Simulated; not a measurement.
Input and command of a calculation (plane waves; scalar-relativistic PAW potentials unless the input names others):

```yaml
crystal:
  lattice:
    - [4.2273273158, 0.0, 0.0]
    - [0.0, 4.2273273158, 0.0]
    - [0.0, 0.0, 4.2273273158]
  atoms:
    - { symbol: Ba, position: [0.0, 0.0, 0.0] }
    - { symbol: Zr, position: [0.5, 0.5, 0.5] }
    - { symbol: O, position: [0.5, 0.5, 0.0] }
    - { symbol: O, position: [0.0, 0.5, 0.5] }
    - { symbol: O, position: [0.5, 0.0, 0.5] }
basis:
  ecutwfc: 30
kpoints:
  mp_grid: { grid: [6, 6, 6] }
hamiltonian:
  xc: pbe
scf:
  occupations: { method: gaussian, width: 0.02 }
  max_iter: 80
output:
  forces: true
  eigenvalues: true
  stress: true
```

```bash
dft run input.yaml --threads 1 --pin off --max-ram 2560MiB --backend cpu --events-out ev --progress --plain --runs-dir out
```

Abridged log:
```
Basis set: ecut = 30 eV, 27 PW (Γ), exchange–correlation on 16×16×16 points (8 copies of the dense FFT grid, shifted against one another)
Bands: 24, of which v1, the nominal top of the filled ones, is band 20 counted from 1 (19 counted from 0)
Symmetry: 48 space group operations
k-points: 20 of 216
SCF iter   1: F=—  HF=-11414.340871 eV  |F-HF|=—  |Δ(HF+E_count)|=         —  Δρ=8.04e-1  dr2=5.49e2  ethr=1.77e-3  ⟨swp⟩=1.0  Hψ=570  notcnv=0
SCF iter   2: F=—  HF=-11203.193453 eV  |F-HF|=—  |Δ(HF+E_count)|=    2.11e2  Δρ=5.18e-1  dr2=2.46e2  ethr=1.77e-3  ⟨swp⟩=1.1  Hψ=578  notcnv=0
SCF iter   3: F=—  HF=-11021.543110 eV  |F-HF|=—  |Δ(HF+E_count)|=    1.82e2  Δρ=1.87e-2  dr2=6.04e-1  ethr=1.77e-3  ⟨swp⟩=1.1  Hψ=611  notcnv=0
SCF iter   4: F=—  HF=-11021.117439 eV  |F-HF|=—  |Δ(HF+E_count)|=   4.26e-1  Δρ=3.71e-3  dr2=2.62e-2  ethr=1.51e-3  ⟨swp⟩=1.1  Hψ=567  notcnv=0
SCF iter   5: F=—  HF=-11021.098040 eV  |F-HF|=—  |Δ(HF+E_count)|=   1.94e-2  Δρ=6.93e-4  dr2=1.04e-3  ethr=6.56e-5  ⟨swp⟩=1.1  Hψ=573  notcnv=0
SCF iter   6: F=—  HF=-11021.097259 eV  |F-HF|=—  |Δ(HF+E_count)|=   7.81e-4  Δρ=5.37e-5  dr2=3.20e-6  ethr=2.60e-6  ⟨swp⟩=1.8  Hψ=610  notcnv=0
SCF iter   7: F=—  HF=-11020.792317 eV  |F-HF|=—  |Δ(HF+E_count)|=   3.05e-1  Δρ=6.99e-5  dr2=5.48e-6  ethr=2.50e-10  ⟨swp⟩=3.1  Hψ=1390  notcnv=0
SCF iter   8: F=—  HF=-11020.792315 eV  |F-HF|=—  |Δ(HF+E_count)|=   2.49e-6  Δρ=3.40e-5  dr2=1.27e-6  ethr=8.00e-9  ⟨swp⟩=1.3  Hψ=514  notcnv=0
SCF iter   9: F=—  HF=-11020.792314 eV  |F-HF|=—  |Δ(HF+E_count)|=   5.22e-7  Δρ=1.84e-5  dr2=3.64e-7  ethr=3.18e-9  ⟨swp⟩=1.9  Hψ=601  notcnv=0
SCF iter  10: F=-11020.792314 eV  HF=-11020.792314 eV  |F-HF|=2.90e-8  |Δ(HF+E_count)|=   1.84e-7  Δρ=6.33e-6  dr2=4.39e-8  ethr=2.50e-10  ⟨swp⟩=1.7  Hψ=1207  notcnv=0
SCF 1 converged in 10 iterations: F = -11020.792314 eV  dr2 = 4.39e-8
SCF converged after 10 iterations
Free energy (F): -11020.792314 eV
Harris-Foulkes:  -11020.792314 eV  (|F-HF|=2.90e-8)
Internal energy: -11020.791815 eV  (E = F + TS)
E sigma→0 (E₀):  -11020.792064 eV
Entropy (-TS):   -0.000499 eV (-0.100 meV/atom)
Fermi energy:    25.148800 eV
--- Forces (eV/Å), atoms counted from 1 ---
  atom   1  Ba     0.00000000     0.00000000     0.00000000
  atom   2  Zr     0.00000000     0.00000000     0.00000000
  atom   3  O      0.00000000     0.00000000     0.00000000
  atom   4  O      0.00000000     0.00000000     0.00000000
  atom   5  O      0.00000000     0.00000000     0.00000000
--- Stress (GPa, compression-positive) ---
     -872.418407       0.000000       0.000000
        0.000000    -872.418407       0.000000
        0.000000       0.000000    -872.418407
  P = ⅓ Tr σ = -872.4184 GPa (-8724.184 kbar)
```

Question: What is wrong with this input?

Answer: The fault is a cutoff far too low (basis.ecutwfc: 420 → 30, the first being the value of the sound run). Setting it back cures it. The log, from which this was withheld above, says: «Warning: basis.ecutwfc = 30 eV is below the records' recommended 420 eV, and the density's cutoff is lower with it unless basis.ecutrho_ratio is high enough to keep the records' density cutoff: compare with a run at a higher cutoff» The run converged all the same, with an energy at zero smearing 164.8 eV/atom above the reference's, pressure -872.42 GPa, largest force 0.000 eV/Å, no gap on the mesh, so convergence alone doesn't show that an input is right. A reference run on usual settings, whose relaxation ended at this geometry, converged, and the end of its own relaxation has pressure -0.01 GPa, largest force 0.000 eV/Å, gap on the mesh 3.18 eV.

The run took 0.62 s on 1 thread of Arm Neoverse V1, with other jobs on the host, peak memory 0.25 GiB.